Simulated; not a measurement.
# HgF2, a known structure type with other elements, at an estimated volume

```yaml
crystal:
  lattice:
    - [3.64743, 0.00000, 0.00000]
    - [0.00000, 5.03630, 0.00000]
    - [0.59363, 0.00000, 5.06036]
  atoms:
    - { symbol: Hg, position: [0.00000, 0.00000, 0.00000] }
    - { symbol: Hg, position: [0.50000, 0.50000, 0.50000] }
    - { symbol: F, position: [0.96070, 0.29680, 0.29510] }
    - { symbol: F, position: [0.53930, 0.79680, 0.20490] }
    - { symbol: F, position: [0.03930, 0.70320, 0.70490] }
    - { symbol: F, position: [0.46070, 0.20320, 0.79510] }
```

Method: r2SCAN, no spin polarisation; PAW, plane waves to 500 eV, 7×5×5 Γ-centred mesh, methfessel-paxton occupations (width 0.018 eV), atoms fixed.

Where is the largest force?

The largest is on F3 (and as large on other atoms): 0.97 eV/Å, components (0.89, 0.28, 0.26). It makes 114° with the line to a nearest neighbour, Hg1 at 2.11 Å.

What is the band gap?

The gap is 0.32 eV, direct at the points sampled.

Is the cell too large or too small?

The pressure is 12.5 GPa (compression positive), so with the atoms held at these fractions the cell would first expand; the forces are large, so a full relaxation may end otherwise. The principal stresses 5.8, 13.0, 18.8 GPa differ, so its shape would change too.

What is the character of the valence top and the conduction bottom?

Within 0.7 eV of the edges, the states project mainly on F p (54 %) and Hg d (44 %) below the gap and on Hg s (73 %) and F p (12 %) above it.

What do density and ELF say about some of the short contacts?

Hg–F at 2.11 Å: least valence density 0.60 e/Å³ and ELF 0.14 there. Both are smooth PAW fields, read partly inside the augmentation spheres.

Origin: a known structure type with other elements, at an estimated volume, so it need not be a known compound. Caveats: no spin-orbit coupling, which can shift this gap by tenths of an eV.

Cost: the run behind this (6 atoms in its input) took 50 s (wall time) on one thread (processor not recorded). The program was a development build.
